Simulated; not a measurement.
# Mn in Cu(111), 2x2: scattering by a point defect

Wanted: the reflection from a plane of defects, Mn in Cu(111), 2x2, and the resistivity it implies.

Calculated with an electronic-structure code; plane-wave DFT, PBE, PAW files, collinear spin; ballistic transport by layer matching (Landauer), zero bias; PAW set soft_1, in the first sound run; inputs show where later runs differ.

## Step 1: The structure

The cell holds 44 atoms: 43 Cu and 1 Mn. Its edges and angles: a = 5.112 Å, b = 5.112 Å, c = 23.005 Å, α = 86.8°, β = 93.2°, γ = 120.0°. It derives from Cu. Regions: lead, 24 atoms (24 Cu); scattering region, 20 atoms (19 Cu and 1 Mn). The structure is stacked along c, and the current runs across the ab planes.

## Step 2: Transmission at ideal sites

The defect sits in one plane of the supercell, all atoms on ideal sites; the layers about the cell's end are the lead. The mesh across the current, 12×12, is finer than the density's, because channels open and close sharply across the zone. Energies from -0.1 to 0.1 eV in steps of 0.05 eV are too few for the program's thermal sum, so it prints no conductance; for a metal the transmission near the Fermi level serves, at a fraction of the cost.

Contents of input.yaml:

```yaml
crystal:
  lattice:
    - [5.1123254594, 0.0, 0.0]
    - [-2.5561627297, 4.4274037203, 0.0]
    - [-1.2780813649, 0.73790062, 22.9580794202]
  atoms:
    - { symbol: Cu, position: [0.0075757576, 0.9924242424, 0.0454545455] }
    - { symbol: Cu, position: [0.0075757576, 0.4924242424, 0.0454545455] }
    - { symbol: Cu, position: [0.5075757576, 0.9924242424, 0.0454545455] }
    - { symbol: Cu, position: [0.5075757576, 0.4924242424, 0.0454545455] }
    - { symbol: Cu, position: [0.1893939394, 0.3106060606, 0.1363636364] }
    - { symbol: Cu, position: [0.1893939394, 0.8106060606, 0.1363636364] }
    - { symbol: Cu, position: [0.6893939394, 0.3106060606, 0.1363636364] }
    - { symbol: Cu, position: [0.6893939394, 0.8106060606, 0.1363636364] }
    - { symbol: Cu, position: [0.3712121212, 0.1287878788, 0.2272727273] }
    - { symbol: Cu, position: [0.3712121212, 0.6287878788, 0.2272727273] }
    - { symbol: Cu, position: [0.8712121212, 0.1287878788, 0.2272727273] }
    - { symbol: Cu, position: [0.8712121212, 0.6287878788, 0.2272727273] }
    - { symbol: Cu, position: [0.053030303, 0.946969697, 0.3181818182] }
    - { symbol: Cu, position: [0.053030303, 0.446969697, 0.3181818182] }
    - { symbol: Cu, position: [0.553030303, 0.946969697, 0.3181818182] }
    - { symbol: Cu, position: [0.553030303, 0.446969697, 0.3181818182] }
    - { symbol: Cu, position: [0.2348484848, 0.2651515152, 0.4090909091] }
    - { symbol: Cu, position: [0.2348484848, 0.7651515152, 0.4090909091] }
    - { symbol: Cu, position: [0.7348484848, 0.2651515152, 0.4090909091] }
    - { symbol: Cu, position: [0.7348484848, 0.7651515152, 0.4090909091] }
    - { symbol: Mn, position: [0.4166666667, 0.0833333333, 0.5], spin: 3.5 }
    - { symbol: Cu, position: [0.4166666667, 0.5833333333, 0.5] }
    - { symbol: Cu, position: [0.9166666667, 0.0833333333, 0.5] }
    - { symbol: Cu, position: [0.9166666667, 0.5833333333, 0.5] }
    - { symbol: Cu, position: [0.0984848485, 0.9015151515, 0.5909090909] }
    - { symbol: Cu, position: [0.0984848485, 0.4015151515, 0.5909090909] }
    - { symbol: Cu, position: [0.5984848485, 0.9015151515, 0.5909090909] }
    - { symbol: Cu, position: [0.5984848485, 0.4015151515, 0.5909090909] }
    - { symbol: Cu, position: [0.2803030303, 0.2196969697, 0.6818181818] }
    - { symbol: Cu, position: [0.2803030303, 0.7196969697, 0.6818181818] }
    - { symbol: Cu, position: [0.7803030303, 0.2196969697, 0.6818181818] }
    - { symbol: Cu, position: [0.7803030303, 0.7196969697, 0.6818181818] }
    - { symbol: Cu, position: [0.4621212121, 0.0378787879, 0.7727272727] }
    - { symbol: Cu, position: [0.4621212121, 0.5378787879, 0.7727272727] }
    - { symbol: Cu, position: [0.9621212121, 0.0378787879, 0.7727272727] }
    - { symbol: Cu, position: [0.9621212121, 0.5378787879, 0.7727272727] }
    - { symbol: Cu, position: [0.1439393939, 0.8560606061, 0.8636363636] }
    - { symbol: Cu, position: [0.1439393939, 0.3560606061, 0.8636363636] }
    - { symbol: Cu, position: [0.6439393939, 0.8560606061, 0.8636363636] }
    - { symbol: Cu, position: [0.6439393939, 0.3560606061, 0.8636363636] }
    - { symbol: Cu, position: [0.3257575758, 0.1742424242, 0.9545454545] }
    - { symbol: Cu, position: [0.3257575758, 0.6742424242, 0.9545454545] }
    - { symbol: Cu, position: [0.8257575758, 0.1742424242, 0.9545454545] }
    - { symbol: Cu, position: [0.8257575758, 0.6742424242, 0.9545454545] }
magnetization:
  spin_polarized: true
kpoints:
  mp_grid: { grid: [5, 5, 1] }
hamiltonian:
  xc: pbe
  pseudopotentials: { kind: paw, paw: { folder: soft_1 } }
scf:
  occupations: { method: fermi_dirac, width: 0.1 }
output:
  transmission: { leads: [[0, 4]], kmesh: [12, 12], e_range: [-0.1, 0.1], de: 0.05 }
  write_potential: true
  write_density: true
  volumetric_format: npy
  elf: true
```

The run is started by

```bash
dft run input.yaml --threads 4 --pin off --max-ram 15360MiB --backend cpu --events-out ev --progress --plain --runs-dir out
```

Numbers of over 12 decimals in the logs are rounded to 6 here.

Output:

```text
Engine: dft, x86_64-unknown-linux-gnu
Pseudopotentials: kind: paw
Pseudopotential: Cu, paw, valence charge 19, recommended cutoff 420 eV (normal), soft_1/Cu.paw
Pseudopotential: Mn, paw, valence charge 15, recommended cutoff 420 eV (normal), soft_1/Mn.paw
Functional definition: PBE
  parameter kappa = 0.804
  parameter beta = 0.066725
  exchange = pbe_x(kappa = kappa, mu = beta*pi^2/3)
  correlation = pbe_c(beta = beta)
Crystal: 44 atoms, lattice volume = 519.641 Å³
Basis set: ecut = 420 eV, 10219 PW (Γ)
Bands: 502, of which v1, the nominal top of the filled ones, is band 416 counted from 1 (415 counted from 0)
Symmetry: 4 space group operations
Space group: C2/m (ITA 12), of the structure as read, at distance tolerance 8.0e-5 Å
Magnetic group: BNS 12.58 (UNI 65), of the structure as read, at distance tolerance 8.0e-5 Å
k-points: 9 of 25
Non-local potential: Cu, projectors of the file, l = 0: 3, l = 1: 2, l = 2: 3, l = 3: 1
Non-local potential: Mn, projectors of the file, l = 0: 3, l = 1: 2, l = 2: 3, l = 3: 1
PAW form: soft (Blöchl's): semilocal exchange-correlation on the pseudo side does not see the compensation charge
PAW one-centre angular grid: Cu, 590 points (default); XC on 64 Gauss nodes
PAW one-centre angular grid: Mn, 590 points (default); XC on 64 Gauss nodes
Initial density: superposition of atomic densities (chi_scale 0.1, normalization cell)
Starting moments: Σ|m| = 3.5 μB on 1 of 44 sites
Initial wavefunctions: pseudopotential atomic-orbital guess
Functional: x = pbe(κ = 0.804, μ = 0.219515), c = pbe(β = 0.066725)
SCF iter   1: F=—  HF=-288821.344607 eV  |F-HF|=—  |Δ(HF+E_count)|=         —  Δρ=1.40e-1 (↑1.35e-1 ↓1.40e-1)  dr2=2.48e2  dr2_m=2.18e-1  M=3.352 μB ∫|m|=3.858 μB  β_m=0.30  ethr=3.10e-3  ⟨swp⟩=4.8  Hψ=27980  notcnv=0  defer=26
Mixer restart at iter 1: flushing history
preconditioner: auto → Kerker (q_TF=auto, 2.951 Å⁻¹)  [metal: Δε(μ)=0.010 eV  Ē_g=9.049 eV  σ=0.100 eV  W_gap=0.03  n_scr=240 (ndim 8)  ℏωp=35.7 eV  f_vac=0.000  D(μ)=26.83/eV (n_scr^D=272)]
spin=Collinear: Kerker preconditioning applied to the charge; magnetization (m = ρ↑ − ρ↓) channel mixes plain (no charge-response kernel on spin).
SCF iter   2: F=—  HF=-288789.841310 eV  |F-HF|=—  |Δ(HF+E_count)|=    3.15e1  Δρ=3.04e-2 (↑2.83e-2 ↓3.04e-2)  dr2=1.85e1  dr2_m=6.12e-2  M=3.732 μB ∫|m|=4.179 μB  β_m=0.34  ethr=3.10e-3  ⟨swp⟩=2.0  Hψ=18377  notcnv=0  defer=1063
SCF iter   3: F=—  HF=-288784.615129 eV  |F-HF|=—  |Δ(HF+E_count)|=    5.23e0  Δρ=2.82e-2 (↑2.67e-2 ↓2.82e-2)  dr2=1.62e1  dr2_m=3.44e-2  M=3.746 μB ∫|m|=4.238 μB  β_m=0.45  ethr=2.22e-3  ⟨swp⟩=2.0  Hψ=10703  notcnv=0  defer=1117
SCF iter   4: F=—  HF=-288780.141042 eV  |F-HF|=—  |Δ(HF+E_count)|=    4.47e0  Δρ=8.42e-3 (↑8.42e-3 ↓8.21e-3)  dr2=1.24e0  dr2_m=6.02e-3  M=3.812 μB ∫|m|=4.392 μB  β_m=0.72  ethr=1.95e-3  ⟨swp⟩=2.7  Hψ=12236  notcnv=0  defer=1117
SCF iter   5: F=—  HF=-288781.546173 eV  |F-HF|=—  |Δ(HF+E_count)|=    1.41e0  Δρ=1.52e-2 (↑1.52e-2 ↓1.49e-2)  dr2=2.77e0  dr2_m=4.46e-2  M=4.043 μB ∫|m|=4.559 μB  β_m=0.72  ethr=1.49e-4  ⟨swp⟩=2.0  Hψ=18321  notcnv=0  defer=1119
SCF iter   6: F=—  HF=-288781.282909 eV  |F-HF|=—  |Δ(HF+E_count)|=   2.63e-1  Δρ=5.11e-3 (↑5.11e-3 ↓3.75e-3)  dr2=1.80e-1  dr2_m=4.44e-2  M=4.025 μB ∫|m|=4.588 μB  β_m=0.66  ethr=1.49e-4  ⟨swp⟩=2.0  Hψ=16297  notcnv=0  defer=1119
SCF iter   7: F=—  HF=-288781.241296 eV  |F-HF|=—  |Δ(HF+E_count)|=   4.16e-2  Δρ=2.90e-3 (↑1.91e-3 ↓2.90e-3)  dr2=1.48e-1  dr2_m=5.71e-3  M=4.057 μB ∫|m|=4.620 μB  β_m=0.71  ethr=2.16e-5  ⟨swp⟩=2.0  Hψ=17155  notcnv=0  defer=1119
SCF iter   8: F=—  HF=-288781.247899 eV  |F-HF|=—  |Δ(HF+E_count)|=   6.60e-3  Δρ=2.20e-3 (↑2.20e-3 ↓2.17e-3)  dr2=9.32e-2  dr2_m=1.01e-4  M=4.047 μB ∫|m|=4.613 μB  β_m=0.59  ethr=1.78e-5  ⟨swp⟩=2.0  Hψ=14479  notcnv=0  defer=1119
SCF iter   9: F=—  HF=-288781.237139 eV  |F-HF|=—  |Δ(HF+E_count)|=   1.08e-2  Δρ=6.34e-4 (↑6.34e-4 ↓5.66e-4)  dr2=6.40e-3  dr2_m=1.57e-4  M=4.054 μB ∫|m|=4.622 μB  β_m=0.60  ethr=1.12e-5  ⟨swp⟩=2.0  Hψ=14623  notcnv=0  defer=1119
[...]
SCF iter  14: F=—  HF=-288781.236901 eV  |F-HF|=—  |Δ(HF+E_count)|=   5.00e-6  Δρ=6.75e-5 (↑6.55e-5 ↓6.75e-5)  dr2=3.45e-4  dr2_m=5.23e-7  M=4.041 μB ∫|m|=4.613 μB  β_m=0.48  ethr=6.28e-8  ⟨swp⟩=1.3  Hψ=9118  notcnv=0  defer=1119
SCF iter  15: F=—  HF=-288781.236897 eV  |F-HF|=—  |Δ(HF+E_count)|=   4.20e-6  Δρ=5.17e-5 (↑4.55e-5 ↓5.17e-5)  dr2=5.94e-5  dr2_m=1.76e-7  M=4.042 μB ∫|m|=4.614 μB  β_m=0.36  ethr=4.14e-8  ⟨swp⟩=1.0  Hψ=9036  notcnv=0  defer=1119
SCF iter  16: F=—  HF=-288781.236892 eV  |F-HF|=—  |Δ(HF+E_count)|=   4.72e-6  Δρ=2.09e-5 (↑1.84e-5 ↓2.09e-5)  dr2=6.32e-6  dr2_m=2.93e-8  M=4.042 μB ∫|m|=4.615 μB  β_m=0.34  ethr=7.14e-9  ⟨swp⟩=2.0  Hψ=15560  notcnv=0  defer=1119
SCF iter  17: F=—  HF=-288781.236892 eV  |F-HF|=—  |Δ(HF+E_count)|=   3.34e-7  Δρ=8.65e-6 (↑6.16e-6 ↓8.65e-6)  dr2=3.52e-6  dr2_m=6.07e-8  M=4.042 μB ∫|m|=4.615 μB  β_m=0.42  ethr=7.59e-10  ⟨swp⟩=2.0  Hψ=13338  notcnv=0  defer=1119
SCF iter  18: F=—  HF=-288781.236892 eV  |F-HF|=—  |Δ(HF+E_count)|=   1.14e-7  Δρ=4.22e-6 (↑4.17e-6 ↓4.22e-6)  dr2=2.61e-7  dr2_m=1.09e-9  M=4.042 μB ∫|m|=4.615 μB  β_m=0.43  ethr=4.23e-10  ⟨swp⟩=2.0  Hψ=11144  notcnv=0  defer=1119
SCF iter  19: F=—  HF=-288781.236893 eV  |F-HF|=—  |Δ(HF+E_count)|=   8.46e-8  Δρ=2.60e-6 (↑2.60e-6 ↓2.59e-6)  dr2=1.32e-7  dr2_m=4.01e-10  M=4.042 μB ∫|m|=4.615 μB  β_m=0.45  ethr=3.13e-11  ⟨swp⟩=2.0  Hψ=15769  notcnv=0  defer=1119
SCF iter  20: F=—  HF=-288781.236893 eV  |F-HF|=—  |Δ(HF+E_count)|=   7.88e-8  Δρ=3.20e-6 (↑3.12e-6 ↓3.20e-6)  dr2=1.49e-7  dr2_m=5.47e-10  M=4.042 μB ∫|m|=4.615 μB  β_m=0.38  ethr=1.59e-11  ⟨swp⟩=2.0  Hψ=15825  notcnv=0  defer=1119
SCF iter  21: F=—  HF=-288781.236893 eV  |F-HF|=—  |Δ(HF+E_count)|=   1.20e-8  Δρ=1.51e-6 (↑1.51e-6 ↓1.36e-6)  dr2=3.76e-8  dr2_m=1.71e-10  M=4.042 μB ∫|m|=4.615 μB  β_m=0.37  ethr=1.59e-11  ⟨swp⟩=2.0  Hψ=16369  notcnv=0  defer=1119
SCF iter  22: F=—  HF=-288781.236893 eV  |F-HF|=—  |Δ(HF+E_count)|=   9.20e-9  Δρ=2.00e-6 (↑1.36e-6 ↓2.00e-6)  dr2=1.07e-7  dr2_m=8.99e-10  M=4.042 μB ∫|m|=4.615 μB  β_m=0.48  ethr=4.52e-12  ⟨swp⟩=2.0  Hψ=12728  notcnv=0  defer=1119
SCF iter  23: F=-288781.236893 eV  HF=-288781.236893 eV  |F-HF|=3.22e-8  |Δ(HF+E_count)|=   1.22e-9  Δρ=1.08e-6 (↑5.53e-7 ↓1.08e-6)  dr2=3.52e-8  dr2_m=5.03e-10  M=4.042 μB ∫|m|=4.615 μB  ethr=4.52e-12  ⟨swp⟩=6.8  Hψ=40844  notcnv=0
SCF 1 converged in 23 iterations: F = -288781.236893 eV  dr2 = 3.52e-8
  greatest PAW one-centre occupation: 1.000 electrons in one spin orbital (limit 2), on the Mn atom at site 20 (counted from 0), in its partial waves of l = 0
transmission: 303 of 3010 steps passed
transmission: 602 of 3010 steps passed
[...]
transmission: 3010 of 3010 steps passed
SCF converged after 23 iterations
Magnetization: 4.0424 μB (418.0212 up, 413.9788 down)
Absolute magnetization: 4.6438 μB (∫|ρ↑−ρ↓|, with the PAW one-centre terms)
Spin contamination: 1.0334 ħ² per cell (⟨S²⟩ above its minimum at these occupations)
Per-site moments (μB) at R_I (Å): [(0.00151223, 1.054417), (-0.000438868, 1.054417), (0.000765987, 1.054417), (0.00151223, 1.054417), (0.00052749, 1.054417), (0.00157131, 1.054417), (0.00157131, 1.054417), (-0.0014834, 1.054417), (-0.00312573, 1.054417), (0.00311516, 1.054417), (0.00311516, 1.054417), (0.00325739, 1.054417), (0.00220261, 1.054417), (-0.00660023, 1.054417), (0.00227577, 1.054417), (0.00220261, 1.05441 [...]
Free energy (F): -288781.236893 eV
Harris-Foulkes:  -288781.236893 eV  (|F-HF|=3.22e-8)
Internal energy: -288780.692138 eV  (E = F + TS)
E sigma→0 (E₀):  -288780.964515 eV
Entropy (-TS):   -0.544755 eV (-12.381 meV/atom)
Fermi energy:    16.394399 eV
--- Per-component energies (eV) ---
  E_band       = -15976.729114
  E_kinetic    = 11574.342074
  E_local      = -195908.678045  (includes V_loc(G=0)·N_el)
  E_nonlocal   = 38706.373862
  E_hartree    = 82913.218904
  E_xc         = -3078.758279
  E_vxc        = -3974.234018  (∫ρ·V_xc dr)
  E_paw        = -79357.080952  (= ΣΔE_a)
  E_vpaw       = -32201.013442  (= ΣTr[D̂ρ^β])
  E_aug_tail   = 0.044316  (compensation charges beyond the density's cutoff)
  E_ewald      = -143630.154018
  E_smearing   = -0.544755  (= −TS)
  E_closure    = -0.000000  (closes the sum)
  Σ components = -288781.236893   (vs F -288781.236893, Δ=0.00e0)
--- Band table (eV; the first three rows and the last of 18) ---
  k-point 0 ↑: bands = [... 412 lower, 16.1837, 16.2063, 16.2292, 16.6248, 16.6676, 16.9746, 16.9772, 17.0123, ... 82 higher]
  k-point 1 ↑: bands = [... 412 lower, 15.9948, 16.0931, 16.1418, 16.1442, 16.1872, 16.2998, 16.4003, 16.4040, ... 82 higher]
  k-point 2 ↑: bands = [... 412 lower, 16.0404, 16.1367, 16.1545, 16.1906, 16.2354, 16.3296, 16.3857, 16.5156, ... 82 higher]
  k-point 8 ↓: bands = [... 412 lower, 16.2232, 16.2283, 16.3773, 16.4004, 16.5902, 16.6008, 16.8068, 16.8967, ... 82 higher]
--- Transmission ---
  basis      : 199 plane waves across, 35 finite elements along
  points     : 43, standing for a mesh of 12 x 12
  energies   : 5 from -0.100000 to 0.100000 eV about the Fermi level, 0.050000 eV apart; the leads are filled to 0.000000 eV, and channels, transmission and decay are at 0.000000 eV
  crystal 0  : Cu4, at the sites [0, 4], period 2.0871 Å, over 20.87 Å; its Hamiltonian steps by up to 2.1 meV
    offset         : up to 0.0000 Å between an atom of the period and one for which it stands
    channels       : 3.145833e0 up, 3.145833e0 down
    conductance    : none, the energies end too early or step too widely for 300 K: set another output.transmission.e_range or a lower de, or, where they end at an eighth of basis.ecutwfc, a higher one
  junction   : crystal 0 to crystal 0, 0.70 to 21.57 Å
    transmission   : 3.024298e0 up, 1.997272e0 down
    conductance    : none, the energies end too early or step too widely for 300 K: set another output.transmission.e_range or a lower de, or, where they end at an eighth of basis.ecutwfc, a higher one
```

Elapsed: 7.9 min, on 4 threads of Intel Xeon Platinum 8375C at 2.90GHz (Ice Lake), shared host; peak memory 6.5 GiB.

Numbers from this step:

- free energy: -288781.2369 eV
- energy at zero smearing: -288780.9645 eV
- Fermi energy: 16.39 eV
- magnetization: 4.042 μB
- absolute magnetization: 4.644 μB
- cell area: 22.63 Å²
- transmission, spin up: 3.024
- transmission, spin down: 1.997
- open channels, spin up: 3.146
- open channels, spin down: 3.146
- step of the lead's potential: 2.1 meV

Per spin. Transmission, zone mean against energy, zero at the Fermi level:

| energy (eV) | T up | T down |
| --- | --- | --- |
| -0.1000 | 2.99 | 2.18 |
| -0.0500 | 3.01 | 2.11 |
| 0.0000 | 3.02 | 2.00 |
| 0.0500 | 3.03 | 1.80 |
| 0.1000 | 3.05 | 1.70 |

Per spin. Table of open channels, zone mean by energy, zero at the Fermi level:

| energy (eV) | lead up | lead down |
| --- | --- | --- |
| -0.1000 | 3.13 | 3.15 |
| -0.0500 | 3.15 | 3.15 |
| 0.0000 | 3.15 | 3.15 |
| 0.0500 | 3.15 | 3.15 |
| 0.1000 | 3.15 | 3.15 |

Transmission over k1 and k2. At 0.0000 eV from the Fermi level, spin up.

Ten even steps from '0' (2.91) to '9' (3.84):
```
030000300000
006000600000
000900900000
000000000000
000000000000
236900000963
000000000000
000000000000
000000900900
000000600060
000000300003
200000200000
```
Columns: k1 (b1) from -0.5 to 0.417; rows upwards: k2 (b2) from -0.5 to 0.417.

Open channels over k1 and k2. At 0.0000 eV from the Fermi level, spin up.

Values, 12 rows by 12 columns:
```
3.00 4.00 3.00 3.00 3.00 3.00 4.00 3.00 3.00 3.00 3.00 3.00
3.00 3.00 4.00 3.00 3.00 3.00 4.00 3.00 3.00 3.00 3.00 3.00
3.00 3.00 3.00 4.00 3.00 3.00 4.00 3.00 3.00 3.00 3.00 3.00
3.00 3.00 3.00 3.00 3.00 3.00 3.00 3.00 3.00 3.00 3.00 3.00
3.00 3.00 3.00 3.00 3.00 3.00 3.00 3.00 3.00 3.00 3.00 3.00
4.00 4.00 4.00 4.00 3.00 3.00 3.00 3.00 3.00 4.00 4.00 4.00
3.00 3.00 3.00 3.00 3.00 3.00 3.00 3.00 3.00 3.00 3.00 3.00
3.00 3.00 3.00 3.00 3.00 3.00 3.00 3.00 3.00 3.00 3.00 3.00
3.00 3.00 3.00 3.00 3.00 3.00 4.00 3.00 3.00 4.00 3.00 3.00
3.00 3.00 3.00 3.00 3.00 3.00 4.00 3.00 3.00 3.00 4.00 3.00
3.00 3.00 3.00 3.00 3.00 3.00 4.00 3.00 3.00 3.00 3.00 4.00
4.00 3.00 3.00 3.00 3.00 3.00 4.00 3.00 3.00 3.00 3.00 3.00
```
Columns: k1 (b1) from -0.5 to 0.417; rows upwards: k2 (b2) from -0.5 to 0.417.

Transmission over k1 and k2. At 0.0000 eV from the Fermi level, spin down.

Ten even steps from '0' (0.82) to '9' (2.63):
```
475665745555
558676855555
566977966555
567786877655
456765567654
678985058987
445676556765
555677868776
555566977966
555555867685
455554756657
645554645554
```
Columns: k1 (b1) from -0.5 to 0.417; rows upwards: k2 (b2) from -0.5 to 0.417.

Open channels over k1 and k2. At 0.0000 eV from the Fermi level, spin down.

Ten even steps from '0' (3.00) to '9' (4.00):
```
090000900000
009000900000
000900900000
000000000000
000000000000
999900000999
000000000000
000000000000
000000900900
000000900090
000000900009
900000900000
```
Columns: k1 (b1) from -0.5 to 0.417; rows upwards: k2 (b2) from -0.5 to 0.417.

Spin density in the ca plane at fractional y = 0.083, with atoms of Mn and Cu within 0.2 Å of it.

Values in e/Å³, 8 rows by 16 columns, each cell a mean:
```
0.0 0.0 0.0 0.0 0.0 0.0 0.0 0.0 0.0 0.1 0.0 0.0 0.0 0.0 0.0 0.0
0.0 0.0 0.0 0.0 0.0 0.0 0.0 0.0 0.0 0.0 0.0 0.0 0.0 0.0 0.0 0.0
0.0 0.0 0.0 0.0 0.0 0.0 0.0 0.0 0.0 0.0 0.0 0.0 0.0 0.0 0.0 0.0
0.0 0.0 0.0 0.0 0.0 0.0 0.0 0.0 0.3 0.7 0.0 0.0 0.0 0.0 0.0 0.0
0.0 0.0 0.0 0.0 0.0 0.0 0.0 0.0 1.2 3.2 0.1 0.0 0.0 0.0 0.0 0.0
0.0 0.0 0.0 0.0 0.0 0.0 0.0 0.0 0.4 0.7 0.0 0.0 0.0 0.0 0.0 0.0
0.0 0.0 0.0 0.0 0.0 0.0 0.0 0.0 0.0 0.0 0.0 0.0 0.0 0.0 0.0 0.0
0.0 0.0 0.0 0.0 0.0 0.0 0.0 0.0 0.0 0.0 0.0 0.0 0.0 0.0 0.0 0.0
```
Columns run along c (16.0 Å, from fractional 0.11 to 0.80 of the cell), rows up along a (5.1 Å). Atoms in or near the plane, at fractional coordinates: Mn at (0.50, 0.42), Cu at (0.50, 0.92), Cu at (0.77, 0.46), Cu at (0.77, 0.96).

ELF of down spins in the ca plane at fractional y = 0.083, with atoms of Mn and Cu within 0.2 Å of it. It is the smooth field of the valence electrons, not physical close to the nuclei.

Ten even steps from '0' (0.11) to '9' (0.80), each cell a mean:
```
21112100100111111112221047101222211122210241
11122004410122111122221036101211111111110000
11122002300111111111121000011111111000011001
11112100001100001110012111121000111000012111
11111110111100001100012211122100111000011000
11001111111000001100012000002110111000110000
11111100001100001111121057302221111111210251
21112100101111111112330499711332211112210241
11122004410122111122330399601321111101110000
11122002300111111111220045202211111000011100
11112100001100001100122000012100111000012111
11111110111100001100012211221000111000011000
11001111111000001100012111111100111000110000
11111100001100001111111001001211111111210251
```
Columns run along c (16.0 Å, from fractional 0.11 to 0.80 of the cell), rows up along a (5.1 Å). Atoms in or near the plane, at fractional coordinates: Mn at (0.50, 0.42), Cu at (0.50, 0.92), Cu at (0.77, 0.46), Cu at (0.77, 0.96).

ELF in the ca plane at fractional y = 0.083, with atoms of Mn and Cu within 0.2 Å of it. It is the smooth field of the valence electrons, not physical close to the nuclei.

Ten even steps from '0' (0.15) to '9' (0.75), each cell a mean:
```
11111000000110011111220048101221111111200141
11111004400121111111220036001211111000100000
11111002300110001110110000001000010000010000
11111000000000001100001100011000010000001101
10001100001000000000001111121000010000011000
10000111111000000000011001001000010000010000
10001100001000001100110146301211111001100151
11111000000110001111220389611221111111200141
11111004400121111112220389611211111000110000
11111002300110001111120144201100010000010000
11111000000000001100011000011000010000001101
10001100001000000000001111121000010000011000
10000111111000000000001100011000010000010000
10001100001000001100011000001111111001100151
```
Columns run along c (16.0 Å, from fractional 0.11 to 0.80 of the cell), rows up along a (5.1 Å). Atoms in or near the plane, at fractional coordinates: Mn at (0.50, 0.42), Cu at (0.50, 0.92), Cu at (0.77, 0.46), Cu at (0.77, 0.96).

Nearest the Fermi level spin up passes 3.02 of 3.15 channels of the lower lead and spin down 2.00 of 3.15.

(Part 1 of 3 ends here.)

[Logs are printed without paths, hosts, clocks, repeated set-up lines and the standing remarks that a program may print on its own settings, such as how far it seeks lower states.]

[Hosts, paths, dates, database ids (printed as entryN), source tags and the programs' standing remarks are cut or masked in the printed files.]
